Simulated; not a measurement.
14N nuclear quadrupole resonance in Hf3N4 under strain

Cell: a structure deposited in the COD, relaxed with PBE at fixed cell and then changed (z compressed by 2 %, ions relaxed).

```cif
data_structure
_symmetry_space_group_name_H-M 'P 1'
_symmetry_Int_Tables_number 1
_cell_length_a 5.7648
_cell_length_b 5.7648
_cell_length_c 5.7648
_cell_angle_alpha 108.930
_cell_angle_beta 108.930
_cell_angle_gamma 110.559
_cell_volume 147.44
loop_
_atom_site_label
_atom_site_type_symbol
_atom_site_fract_x
_atom_site_fract_y
_atom_site_fract_z
_atom_site_occupancy
Hf1 Hf 0.25000 0.62199 0.37199 1
Hf2 Hf 0.37801 0.25000 0.62801 1
Hf3 Hf 0.75000 0.87801 0.12801 1
Hf4 Hf 0.12199 0.75000 0.87199 1
Hf5 Hf 0.62500 0.37500 0.25000 1
Hf6 Hf 0.87500 0.12500 0.75000 1
N7 N 0.13954 0.13843 0.13850 1
N8 N 0.86157 0.50007 0.00111 1
N9 N 0.49993 0.00104 0.36150 1
N10 N 0.99896 0.86046 0.49889 1
N11 N 0.36046 0.49896 0.99889 1
N12 N 0.63843 0.63954 0.63850 1
N13 N 0.00007 0.36157 0.50111 1
N14 N 0.50104 0.99993 0.86150 1
```

Sites (sets of like atoms) are named by element and the number of their first atom in this list.

Method: Kohn–Sham DFT, PBE, plane waves and PAW, scalar-relativistic, 420 eV cutoff, Γ-centred 6×6×6 k-points, Fermi–Dirac smearing 0.02 eV.

14N: I = 1, Q = 20.44 mb (year-2017 value). Static lattice, zero field.

Task: The simulated lines lie at 0.119, 0.231, 0.351 MHz. What are |C_Q|, η and |V_zz| at N?

Result: For I = 1 the lines are ν± = (3/4)|C_Q|(1 ± η/3) and ν₀ = |C_Q|η/2. Here |C_Q| = 0.388 MHz, η = 0.61 and |V_zz| = 0.79 × 10²¹ V/m². The calculation gives V_zz positive; the lines don't show the sign. The site has 6 Hf at 2.19–2.44 Å.

Without spin–orbit coupling the gradients at and beside Hf can be off by some per cent, at some sites by more. With a gap of 0.9 eV on this mesh, small gradients can still move by 0.1 × 10²¹ V/m² or more as the k-mesh gets denser. At this changed cell the PBE pressure is 9 GPa.

Run time: the run behind this (14 atoms in its input) took 62 s of wall time on 4 threads of Arm Neoverse V1, with a peak memory of 1.1 GiB. Command: `dft run input.yaml --threads 4 --pin off --max-ram 8192MiB --backend cpu --events-out ev --progress --plain --runs-dir out`. The host was shared, and the program was a development build.
